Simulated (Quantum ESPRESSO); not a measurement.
# CuO (F-43m) in Quantum ESPRESSO: notebook

One crystal, CuO, is run at these levels: PBE+U; tasks: projected density of states.

Program: Quantum ESPRESSO 7.5. These are calculated values, not measurements. Logs are shortened: lines on timing, memory, paths and dates and some standing lists are left out, and cuts for length are marked.

### 1 Starting point

It takes space group F-43m (No. 216, cubic). Conventional cell: a = 4.655 Å, b = 4.655 Å, c = 4.655 Å, α = 90.00°, β = 90.00°, γ = 90.00°. Cu (site symmetry -43m) has 4 O at 2.02 Å as nearest neighbours. Around O (site symmetry -43m) lie 4 Cu at 2.02 Å.

Measurements of this composition are mostly on another form, of space group No. 15.

### 2 Projected density of states, PBE+U

Input file pw.in:

```
&CONTROL
  calculation = 'scf'
  prefix = 'pwscf'
  outdir = './tmp'
  pseudo_dir = './pseudo'
  tprnfor = .true.
  tstress = .true.
  disk_io = 'low'
/
&SYSTEM
  ibrav = 0
  nat = 2
  ntyp = 2
  ecutwfc = 55
  ecutrho = 440
  nbnd = 18
  occupations = 'smearing'
  smearing = 'fd'
  degauss = 0.00367493
/
&ELECTRONS
  conv_thr = 4d-10
  electron_maxstep = 120
  mixing_beta = 0.3
/
ATOMIC_SPECIES
Cu    63.5460 Cu.paw.z_11.ld1.psl.v1.0.0-low.upf
O     15.9990 O.pbe-n-kjpaw_psl.0.1.UPF
CELL_PARAMETERS bohr
   0.0000000000    4.3978702825    4.3978702825
   4.3978702825    0.0000000000    4.3978702825
   4.3978702825    4.3978702825    0.0000000000
ATOMIC_POSITIONS bohr
Cu     0.0000000000    0.0000000000    0.0000000000
O      2.1989351412    2.1989351412    2.1989351412
K_POINTS automatic
10 10 10 0 0 0
HUBBARD {atomic}
U Cu-3d 3.0
```

Input file pp_density.in:

```
&INPUTPP
  prefix = 'pwscf'
  outdir = './tmp'
  filplot = 'density.dat'
  plot_num = 0
/
&PLOT
  nfile = 1
  filepp(1) = 'density.dat'
  iflag = 3
  output_format = 6
  fileout = 'density.cube'
/
```

Input file pp_potential.in:

```
&INPUTPP
  prefix = 'pwscf'
  outdir = './tmp'
  filplot = 'potential.dat'
  plot_num = 11
/
&PLOT
  nfile = 1
  filepp(1) = 'potential.dat'
  iflag = 3
  output_format = 6
  fileout = 'potential.cube'
/
```

Input file nscf.in:

```
&CONTROL
  calculation = 'nscf'
  prefix = 'pwscf'
  outdir = './tmp'
  pseudo_dir = './pseudo'
  disk_io = 'low'
/
&SYSTEM
  ibrav = 0
  nat = 2
  ntyp = 2
  ecutwfc = 55
  ecutrho = 440
  nbnd = 18
  occupations = 'tetrahedra_opt'
/
&ELECTRONS
  conv_thr = 1d-08
  electron_maxstep = 120
  mixing_beta = 0.3
/
ATOMIC_SPECIES
Cu    63.5460 Cu.paw.z_11.ld1.psl.v1.0.0-low.upf
O     15.9990 O.pbe-n-kjpaw_psl.0.1.UPF
CELL_PARAMETERS bohr
   0.0000000000    4.3978702825    4.3978702825
   4.3978702825    0.0000000000    4.3978702825
   4.3978702825    4.3978702825    0.0000000000
ATOMIC_POSITIONS bohr
Cu     0.0000000000    0.0000000000    0.0000000000
O      2.1989351412    2.1989351412    2.1989351412
K_POINTS automatic
15 15 15 0 0 0
HUBBARD {atomic}
U Cu-3d 3.0
```

Input file projwfc.in:

```
&PROJWFC
  prefix = 'pwscf'
  outdir = './tmp'
  filpdos = 'p'
  Emin = -9
  Emax = 16
  DeltaE = 0.05
/
```

Potentials or basis: SSSP 1.3 efficiency PBE.

Launch:

```console
$ OMP_NUM_THREADS=1 pw.x -in pw.in > pw.out
$ OMP_NUM_THREADS=1 pp.x -in pp_density.in > pp_density.out
$ OMP_NUM_THREADS=1 pp.x -in pp_potential.in > pp_potential.out
$ OMP_NUM_THREADS=1 pw.x -in nscf.in > nscf.out
$ OMP_NUM_THREADS=1 projwfc.x -in projwfc.in > projwfc.out
```

pw.out:

```text
This program is part of the open-source Quantum ESPRESSO suite
     for quantum simulation of materials; please cite
         "P. Giannozzi et al., J. Phys.:Condens. Matter 21 395502 (2009);
         "P. Giannozzi et al., J. Phys.:Condens. Matter 29 465901 (2017);
         "P. Giannozzi et al., J. Chem. Phys. 152 154105 (2020);
     in publications or presentations arising from this work. More details at

     file Cu.paw.z_11.ld1.psl.v1.0.0-low.upf: wavefunction(s)  4S 3D renormalized
     file O.pbe-n-kjpaw_psl.0.1.UPF: wavefunction(s)  2P renormalized
     Message from routine setup:
     using ibrav=0 with symmetry is DISCOURAGED, use correct ibrav instead

     G-vector sticks info
     --------------------
     sticks:   dense  smooth     PW     G-vecs:    dense   smooth      PW
     Sum        1159     583    187                26469     9377    1687

     Using Slab Decomposition

     bravais-lattice index     =            0
     lattice parameter (alat)  =       6.2195  a.u.
     unit-cell volume          =     170.1207 (a.u.)^3
     number of atoms/cell      =            2
     number of atomic types    =            2
     number of electrons       =        17.00
     number of Kohn-Sham states=           18
     kinetic-energy cutoff     =      55.0000  Ry
     charge density cutoff     =     440.0000  Ry
     scf convergence threshold =      4.0E-10
     mixing beta               =       0.3000
     number of iterations used =            8  plain     mixing
     Exchange-correlation= SLA  PW   PBX  PBC
                           (   1   4   3   4   0   0   0)
     Hubbard projectors: atomic
     Hubbard parameters of DFT+U (Dudarev formulation) in eV:
     U(Cu-3d) =  3.0000

     Internal variables: lda_plus_u =T, lda_plus_u_kind = 0

     Internal variables: orbital_resolved =F, hub_pot_fix =F, apply_U = F

     celldm(1)=   6.219528  celldm(2)=   0.000000  celldm(3)=   0.000000
     celldm(4)=   0.000000  celldm(5)=   0.000000  celldm(6)=   0.000000

[... 8 lines left out ...]
               b(3) = (  0.707107  0.707107 -0.707107 )

     PseudoPot. # 1 for Cu read from file:
     Cu.paw.z_11.ld1.psl.v1.0.0-low.upf
     Pseudo is Projector augmented-wave + core cor, Zval = 11.0
     Generated using &quot;atomic&quot; code by A. Dal Corso  v.6.3MaX
     Shape of augmentation charge: PSQ
     Using radial grid of 1199 points,  6 beta functions with:
                l(1) =   0
                l(2) =   0
                l(3) =   1
                l(4) =   1
                l(5) =   2
                l(6) =   2
     Q(r) pseudized with 0 coefficients

     PseudoPot. # 2 for O  read from file:
     O.pbe-n-kjpaw_psl.0.1.UPF
     Pseudo is Projector augmented-wave + core cor, Zval =  6.0
     Generated using "atomic" code by A. Dal Corso  v.5.0.99 svn rev. 10869
     Shape of augmentation charge: BESSEL
     Using radial grid of 1095 points,  4 beta functions with:
                l(1) =   0
                l(2) =   0
                l(3) =   1
                l(4) =   1
     Q(r) pseudized with 0 coefficients

     atomic species   valence    mass     pseudopotential
     Cu               11.00    63.54600     Cu( 1.00)
     O                 6.00    15.99900     O ( 1.00)

     24 Sym. Ops. (no inversion) found

   Cartesian axes

     site n.     atom                  positions (alat units)
         1        Cu     tau(   1) = (   0.0000000   0.0000000   0.0000000  )
         2        O      tau(   2) = (   0.3535534   0.3535534   0.3535534  )

     number of k points=    47  Fermi-Dirac smearing, width (Ry)=  0.0037
                       cart. coord. in units 2pi/alat
        k(    1) = (   0.0000000   0.0000000   0.0000000), wk =   0.0020000
        k(    2) = (   0.0707107   0.0707107  -0.0707107), wk =   0.0160000
        k(    3) = (   0.1414214   0.1414214  -0.1414214), wk =   0.0160000
        k(    4) = (   0.2121320   0.2121320  -0.2121320), wk =   0.0160000
        k(    5) = (   0.2828427   0.2828427  -0.2828427), wk =   0.0160000
        k(    6) = (  -0.3535534  -0.3535534   0.3535534), wk =   0.0080000
[... 39 lines left out ...]
        k(   46) = (  -0.0707107  -0.3535534   0.6363961), wk =   0.0480000
        k(   47) = (  -0.7071068   0.2828427   0.0000000), wk =   0.0240000

     Dense  grid:    26469 G-vectors     FFT dimensions: (  45,  45,  45)

     Smooth grid:     9377 G-vectors     FFT dimensions: (  30,  30,  30)

     Initial potential from superposition of free atoms

     starting charge      16.9998, renormalised to      17.0000

     STARTING HUBBARD OCCUPATIONS:

     =================== HUBBARD OCCUPATIONS ===================
     ------------------------ ATOM    1 ------------------------
     Tr[ns(  1)] =   9.50000
     eigenvalues:
       0.950  0.950  0.950  0.950  0.950
     eigenvectors (columns):
       1.000  0.000  0.000  0.000  0.000
       0.000  1.000  0.000  0.000  0.000
       0.000  0.000  1.000  0.000  0.000
       0.000  0.000  0.000  1.000  0.000
       0.000  0.000  0.000  0.000  1.000
     occupation matrix ns (before diag.):
       0.950  0.000  0.000  0.000  0.000
       0.000  0.950  0.000  0.000  0.000
       0.000  0.000  0.950  0.000  0.000
       0.000  0.000  0.000  0.950  0.000
       0.000  0.000  0.000  0.000  0.950

     Number of occupied Hubbard levels =    9.5000

     Atomic wfc used for Hubbard projectors are NOT orthogonalized

     Starting wfcs are   13 randomized atomic wfcs +    5 random wfcs

     Self-consistent Calculation

     iteration #  1     ecut=    55.00 Ry     beta= 0.30
     Davidson diagonalization with overlap
     ethr =  1.00E-02,  avg # of iterations =  6.0

     =================== HUBBARD OCCUPATIONS ===================
     ------------------------ ATOM    1 ------------------------
     Tr[ns(  1)] =   9.32079
     eigenvalues:
       0.898  0.898  0.898  0.983  0.983
     eigenvectors (columns):
      -0.000 -0.000 -0.000  0.457 -0.889
      -0.285  0.735 -0.616 -0.000  0.000
      -0.358  0.514  0.779 -0.000 -0.000
       0.000 -0.000  0.000 -0.889 -0.457
       0.889  0.443  0.117  0.000 -0.000
     occupation matrix ns (before diag.):
       0.983 -0.000  0.000  0.000  0.000
      -0.000  0.898 -0.000  0.000  0.000
       0.000 -0.000  0.898  0.000  0.000
       0.000  0.000  0.000  0.983 -0.000
       0.000  0.000  0.000 -0.000  0.898

     Number of occupied Hubbard levels =    9.3208

     total energy              =    -254.52255872 Ry
     estimated scf accuracy    <       0.40714075 Ry

     iteration #  2     ecut=    55.00 Ry     beta= 0.30
     Davidson diagonalization with overlap
     ethr =  2.39E-03,  avg # of iterations =  1.4

     total energy              =    -254.60829862 Ry
     estimated scf accuracy    <       0.14109125 Ry

     iteration #  3     ecut=    55.00 Ry     beta= 0.30
     Davidson diagonalization with overlap
     ethr =  8.30E-04,  avg # of iterations =  1.5

     total energy              =    -254.62889741 Ry
     estimated scf accuracy    <       0.00647168 Ry

     iteration #  4     ecut=    55.00 Ry     beta= 0.30
     Davidson diagonalization with overlap
     ethr =  3.81E-05,  avg # of iterations =  4.6
[... 36 lines left out ...]
     total energy              =    -254.62926899 Ry
     estimated scf accuracy    <          1.8E-09 Ry

     iteration # 10     ecut=    55.00 Ry     beta= 0.30
     Davidson diagonalization with overlap
     ethr =  1.04E-11,  avg # of iterations =  2.4

     total energy              =    -254.62926899 Ry
     estimated scf accuracy    <          4.2E-10 Ry

     iteration # 11     ecut=    55.00 Ry     beta= 0.30
     Davidson diagonalization with overlap
     ethr =  2.50E-12,  avg # of iterations =  1.3

     End of self-consistent calculation

     =================== HUBBARD OCCUPATIONS ===================
     ------------------------ ATOM    1 ------------------------
     Tr[ns(  1)] =   9.57787
     eigenvalues:
       0.936  0.936  0.936  0.990  0.990
     eigenvectors (columns):
      -0.000 -0.000 -0.000  0.377 -0.926
      -0.289  0.681 -0.673 -0.000  0.000
      -0.373  0.568  0.734 -0.000 -0.000
       0.000  0.000  0.000 -0.926 -0.377
       0.882  0.463  0.090  0.000 -0.000
     occupation matrix ns (before diag.):
       0.990 -0.000  0.000  0.000  0.000
      -0.000  0.936 -0.000  0.000  0.000
       0.000 -0.000  0.936  0.000  0.000
       0.000  0.000  0.000  0.990 -0.000
       0.000  0.000  0.000 -0.000  0.936

     Number of occupied Hubbard levels =    9.5779

          k = 0.0000 0.0000 0.0000 (  1211 PWs)   bands (ev):

   -12.0650   1.3129   1.3129   1.3129   3.5536   3.5536   6.7669   6.7669
     6.7669   7.2547  20.2516  20.2516  20.2516  26.6469  26.8223  26.8223
    26.8223  28.7466

          k = 0.0707 0.0707-0.0707 (  1203 PWs)   bands (ev):

   -12.0225   1.2122   1.3477   1.3477   3.5451   3.5451   6.2847   6.7051
     6.7051   7.8949  19.3679  20.3252  20.3252  25.6503  26.0819  26.0819
    28.2214  29.8954

          k = 0.1414 0.1414-0.1414 (  1173 PWs)   bands (ev):

   -11.9125   1.0099   1.4329   1.4329   3.5406   3.5406   5.5952   6.5344
     6.5344   8.9789  17.6741  20.4026  20.4026  24.6911  25.4918  25.4918
    30.2676  31.6452

          k = 0.2121 0.2121-0.2121 (  1164 PWs)   bands (ev):
[... 149 lines left out ...]
          k =-0.0707-0.6364 0.6364 (  1172 PWs)   bands (ev):

   -11.4931   0.4515   2.1811   2.2008   3.4858   3.7665   4.3113   4.9332
     4.9684  12.3298  15.6198  17.5873  20.4091  20.5982  27.8960  31.7504
    33.0425  33.5431

          k = 0.0000-0.5657 0.5657 (  1156 PWs)   bands (ev):

   -11.4895   0.6530   2.1049   2.1742   3.4248   3.7184   4.0593   4.8345
     5.1347  13.0553  15.3671  16.9523  20.3522  21.1337  28.9356  30.5218
    32.3231  32.6781

          k =-0.7071 0.0000 0.0000 (  1162 PWs)   bands (ev):

   -11.4769   0.3643   2.2648   2.2648   3.5000   3.7864   4.4277   4.8271
     4.8271  12.1968  15.5691  17.7529  20.4774  20.4774  27.3295  32.1921
    33.9295  33.9295

          k = 0.2828 0.1414 0.0000 (  1176 PWs)   bands (ev):

   -11.8253   0.8657   1.5170   1.5444   3.4306   3.6344   5.4854   5.9823
     6.3756   9.7578  17.6032  18.8233  20.5906  22.5054  26.8280  28.8360
    29.6104  31.9184

          k = 0.3536 0.2121-0.0707 (  1176 PWs)   bands (ev):

   -11.7100   0.8458   1.5401   1.6553   3.4625   3.6914   4.8688   5.6240
     6.1668  10.9388  16.3894  18.1289  20.4209  23.1923  26.7429  28.5709
    30.7864  32.6329

          k =-0.2828-0.4243 0.5657 (  1169 PWs)   bands (ev):

   -11.6187   0.9576   1.5136   1.7364   3.5680   3.7191   4.2350   5.4532
     5.9139  12.2166  14.9996  18.0137  20.0872  24.0454  26.6715  28.3950
    31.3691  32.7481

          k =-0.2121-0.3536 0.4950 (  1174 PWs)   bands (ev):
[... 41 lines left out ...]
          k =-0.0707-0.4950 0.6364 (  1172 PWs)   bands (ev):

   -11.4992   0.7290   1.9094   2.2170   3.5107   3.7204   4.0898   4.6744
     5.2753  13.1293  15.4450  17.0588  19.2648  22.3211  29.0468  29.4188
    32.0722  33.7215

          k =-0.0000-0.4243 0.5657 (  1171 PWs)   bands (ev):

   -11.5080   0.9721   1.7125   2.1486   3.3758   3.6735   4.2058   4.5882
     5.4177  13.8354  14.9987  16.5319  19.4018  23.2165  27.6990  30.3526
    31.6851  32.9444

          k =-0.7071 0.1414 0.0000 (  1164 PWs)   bands (ev):

   -11.4811   0.5193   2.1272   2.2782   3.5581   3.7424   4.1663   4.6542
     5.0860  12.6705  15.5344  17.4745  19.5511  21.4576  28.1762  31.2173
    32.1242  34.1599

          k =-0.1414-0.4243 0.7071 (  1175 PWs)   bands (ev):

   -11.5240   0.9288   1.6293   2.1456   3.5241   3.6763   4.3155   4.5358
     5.4829  13.2692  15.5297  16.7574  19.0325  23.5815  27.3421  30.0537
    31.8327  33.9698

          k =-0.0707-0.3536 0.6364 (  1166 PWs)   bands (ev):

   -11.5030   1.0272   1.6010   2.2320   3.4582   3.7335   4.1380   4.4381
     5.3960  13.8697  15.1851  16.7611  18.5706  24.1119  26.8759  30.7406
    30.9069  34.3586

          k =-0.7071 0.2828 0.0000 (  1172 PWs)   bands (ev):

   -11.4879   0.8880   1.7664   2.2994   3.6258   3.7106   4.0146   4.3287
     5.2995  13.6536  15.4794  17.1926  18.0180  23.5417  27.8421  29.7901
    31.3412  34.6418

     the Fermi energy is     5.9861 ev

!    total energy              =    -254.62926899 Ry
     total all-electron energy =     -3460.355927 Ry
     estimated scf accuracy    <          1.5E-11 Ry
     smearing contrib. (-TS)   =      -0.00159791 Ry
     internal energy E=F+TS    =    -254.62767109 Ry

     The total energy is F=E-TS. E is the sum of the following terms:
     one-electron contribution =     -56.43759335 Ry
     hartree contribution      =      46.90243816 Ry
     xc contribution           =     -51.90838375 Ry
     ewald contribution        =     -93.87258385 Ry
     Hubbard energy            =       0.04379092 Ry
     one-center paw contrib.   =     -99.35533923 Ry

     convergence has been achieved in  11 iterations

     Forces acting on atoms (cartesian axes, Ry/au):

     atom    1 type  1   force =    -0.00000000   -0.00000000    0.00000000
     atom    2 type  2   force =     0.00000000    0.00000000   -0.00000000

     Total force =     0.000000     Total SCF correction =     0.000000

     Computing stress (Cartesian axis) and pressure

          total   stress  (Ry/bohr**3)                   (kbar)     P=      -88.67
  -0.00060277   0.00000000   0.00000000          -88.67        0.00        0.00
   0.00000000  -0.00060277   0.00000000            0.00      -88.67        0.00
   0.00000000   0.00000000  -0.00060277            0.00        0.00      -88.67

=------------------------------------------------------------------------------=
   JOB DONE.
=------------------------------------------------------------------------------=
```

Run time: 63 s. Hardware: 1 thread of Intel Xeon Platinum 8259CL at 2.50GHz (Skylake/Cascade Lake), shared host; peak memory 0.17 GiB.

What came out:

| Quantity | Value |
| --- | --- |
| Free energy | -3464.4077 eV |
| Pressure | -8.9 GPa |
| Band gap on the k mesh | none (metal or under the smearing width) |
| Loewdin charges | Cu +0.45; O -0.43 e |

States per cell in windows of 0.5 eV (zero at the Fermi level; states under -8 eV left out):
| from (eV) | total | Cu#1 d wfc3 | O#2 p wfc2 | Cu#1 p wfc2 | Cu#1 s wfc1 | O#2 s wfc1 |
| --- | --- | --- | --- | --- | --- | --- |
| -8.0 | 0.00 | 0.00 | 0.00 | 0.00 | 0.00 | 0.00 |
| -7.5 | 0.00 | 0.00 | 0.00 | 0.00 | 0.00 | 0.00 |
| -7.0 | 0.00 | 0.00 | 0.00 | 0.00 | 0.00 | 0.00 |
| -6.5 | 0.00 | 0.00 | 0.00 | 0.00 | 0.00 | 0.00 |
| -6.0 | 0.05 | 0.02 | 0.03 | 0.00 | 0.01 | 0.00 |
| -5.5 | 1.27 | 0.36 | 0.70 | 0.11 | 0.09 | 0.01 |
| -5.0 | 0.87 | 0.29 | 0.48 | 0.06 | 0.03 | 0.00 |
| -4.5 | 2.91 | 1.25 | 1.52 | 0.06 | 0.07 | 0.00 |
| -4.0 | 0.85 | 0.29 | 0.51 | 0.04 | 0.01 | 0.00 |
| -3.5 | 0.00 | 0.00 | 0.00 | 0.00 | 0.00 | 0.00 |
| -3.0 | 0.36 | 0.35 | 0.00 | 0.01 | 0.00 | 0.00 |
| -2.5 | 3.92 | 3.79 | 0.08 | 0.03 | 0.01 | 0.00 |
| -2.0 | 1.27 | 1.09 | 0.12 | 0.02 | 0.02 | 0.02 |
| -1.5 | 0.95 | 0.65 | 0.23 | 0.03 | 0.02 | 0.01 |
| -1.0 | 1.25 | 0.76 | 0.41 | 0.05 | 0.02 | 0.01 |
| -0.5 | 1.45 | 0.77 | 0.60 | 0.05 | 0.01 | 0.01 |
| 0.0 | 0.87 | 0.42 | 0.42 | 0.02 | 0.01 | 0.00 |
| 0.5 | 0.21 | 0.10 | 0.11 | 0.00 | 0.00 | 0.00 |
| 1.0 | 0.00 | 0.00 | 0.00 | 0.00 | 0.00 | 0.00 |
| 1.5 | 0.01 | 0.00 | 0.00 | 0.00 | 0.01 | 0.00 |
| 2.0 | 0.03 | 0.00 | 0.01 | 0.01 | 0.01 | 0.01 |
| 2.5 | 0.04 | 0.00 | 0.01 | 0.01 | 0.01 | 0.01 |
| 3.0 | 0.06 | 0.00 | 0.01 | 0.02 | 0.01 | 0.01 |
| 3.5 | 0.08 | 0.00 | 0.02 | 0.03 | 0.02 | 0.02 |
| 4.0 | 0.10 | 0.00 | 0.02 | 0.04 | 0.02 | 0.02 |
| 4.5 | 0.13 | 0.00 | 0.03 | 0.05 | 0.02 | 0.02 |
| 5.0 | 0.16 | 0.00 | 0.03 | 0.07 | 0.03 | 0.03 |
| 5.5 | 0.21 | 0.00 | 0.04 | 0.09 | 0.04 | 0.03 |
| 6.0 | 0.29 | 0.00 | 0.04 | 0.14 | 0.06 | 0.03 |
| 6.5 | 0.30 | 0.01 | 0.04 | 0.15 | 0.07 | 0.03 |
| 7.0 | 0.29 | 0.01 | 0.04 | 0.15 | 0.07 | 0.02 |
| 7.5 | 0.26 | 0.01 | 0.04 | 0.15 | 0.04 | 0.01 |

Eigenvalues of the final occupation matrices:
```csv
site,spin,trace,eigenvalues
Cu 1 3d,each,4.79,0.94 0.94 0.94 0.99 0.99
```

Caveat: an odd number of electrons without spin polarisation forces a metal; a magnetic or distorted state may lie lower; the run has no spin polarisation; U without spin polarisation on a metal has little footing.

(Continued in part 2 of 2.)
